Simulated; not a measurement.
Computed with DFT PBE, scalar-relativistic, plane waves, PAW. Settings: cutoff 420 eV, Γ-centred meshes spaced at most about 0.3 Å⁻¹, and about 0.25 Å⁻¹ or finer for metals (2π included), Gaussian smearing. Cells run with spin keep no moment; the others have no spin polarisation.

Each guess is relaxed in cell and atoms at zero pressure, on a coarse mesh first where it starts far from rest and then on a converged one. The steps can't lower the symmetry of the start, but it can rise. Energies are static (0 K, no zero-point motion).

Two unrelaxed guesses for ZnCd3O:

A.

```
CELL_PARAMETERS angstrom
4.13226 0.00000 0.00000
0.00000 4.13226 0.00000
0.00000 0.00000 5.31744
ATOMIC_POSITIONS crystal
Zn 0.00000 0.00000 0.99211
Cd 0.00000 0.50000 0.51472
Cd 0.50000 0.50000 0.11585
Cd 0.50000 0.00000 0.51472
O 0.50000 0.50000 0.70450
```

B.

```
CELL_PARAMETERS angstrom
3.83241 0.00000 0.00000
0.00000 4.68458 0.00000
0.00000 0.00000 5.15563
ATOMIC_POSITIONS crystal
Zn 0.00000 0.00000 0.00000
Cd 0.50000 0.50000 0.28648
Cd 0.50000 0.50000 0.71352
Cd 0.00000 0.50000 0.00000
O 0.00000 0.00000 0.50000
```

Question: Do they relax into the same structure? If not, which is lower?

Answer: No. A ends lower, by 0.62 eV/atom. A: P4mm at 18.2 Å³/atom → P4mm at 21.0 Å³/atom; B: Pmmm at 18.5 Å³/atom → Pmmm at 27.8 Å³/atom. Counting Cd or Zn atoms around O (for each partner element, those within 1.25 times its shortest distance or 1.15 times the sum of covalent radii, where it is the nearest in units of that sum or under 1.3; the shortest distance is added where it is long for a bond), the end of A has O 5 and the end of B has O 2 from 2.5 Å. End of A. Conventional cell: a = 4.078 Å, c = 6.309 Å. Zn has 8 Cd at 2.97–2.98 Å; Cd on a site of symmetry 2mm is surrounded by 2 O at 2.36 Å, 4 Cd at 2.88 Å and 2 Zn at 2.97 Å; around O lie 1 Cd at 2.22 Å and 4 Cd at 2.36 Å; 1 more site not described. End of B. Conventional cell: a = 5.083 Å, b = 5.145 Å, c = 5.313 Å. Zn has 2 O at 2.54 Å and 2 Cd at 2.57 Å; Cd on a site of symmetry 2mm has 2 Cd at 2.50–2.58 Å and 2 Cd at 2.95 Å; O has 2 Zn at 2.54 Å; 1 more site not described.

Ends held by symmetry can be saddle points.
